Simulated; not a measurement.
The elements of this relaxed trial crystal are hidden behind letters.

```
lattice vectors (Å)
   4.1203    0.0000    0.0000
  -2.0602    3.5683    0.0000
   0.0000    0.0000   13.6245
fractional positions
X 0.6667 0.3333 0.2578
X 0.6667 0.3333 0.7404
X 0.0000 0.0000 0.4988
Z 0.0000 0.0000 0.9952
Q 0.6667 0.3333 0.0760
Q 0.6667 0.3333 0.5579
Q 0.0000 0.0000 0.3163
Q 0.0000 0.0000 0.7995
```

These are results of DFT PBE, scalar-relativistic, plane waves, PAW, not measurements. Plane waves to 420 eV, a 12×12×2 mesh through Γ for the 8-atom cell and 0.02 eV Gaussian smearing; no spin polarisation.

* Space group: P3m1 (No. 156)
* Conventional cell: a = 4.120 Å, c = 13.624 Å
* Volume per atom: 25.04 Å³
* Density: 5.18 g/cm³
* Energy over the elements: −0.672 eV/atom
* Gap on the 12×12×2 mesh of the 8-atom cell: 0.78 eV

Energies are uncorrected and count from the elements' standard states at the same level.

**Question.** X is a d-block element of period 4, Z is a d-block element of period 5 and Q is a p-block element of period 4. Which elements are they?

**Answer.** X = Zn, Z = Cd, Q = Se, so the formula is Zn3CdSe4. Density times volume gives a mean mass of 5.18 × 25.04/1.6605 = 78.1 u per atom, and this set has 78.1 u. Zn on its first site is surrounded by 4 Se at 2.48–2.51 Å; Cd has 4 Se at 2.62–2.67 Å; Se on its first site has 1 Zn at 2.48 Å and 3 Cd at 2.62 Å; 5 more sites not described. Other sets within the hints have nearly the same mass, so mass alone doesn't settle it; this one was computed.

Kohn–Sham gaps at this level usually fall short of measured ones. A structure relaxed within its symmetry needn't be a true minimum. Another cell of the same search, in I-42m, lies 15 meV/atom lower, so this cell isn't the stable form at this level.

Run times: 3 of the runs behind this (PBE cell relaxation; inputs of 8 atoms) took 25 s to 2.5 min of wall time each, on one thread of Intel Xeon 6975P-C (Granite Rapids). Launch command: `dft run input.yaml --threads 1 --pin off --max-ram 2560MiB --backend cpu --events-out ev --progress --plain --runs-dir out`. The hosts were shared with other jobs. The program was a development build.
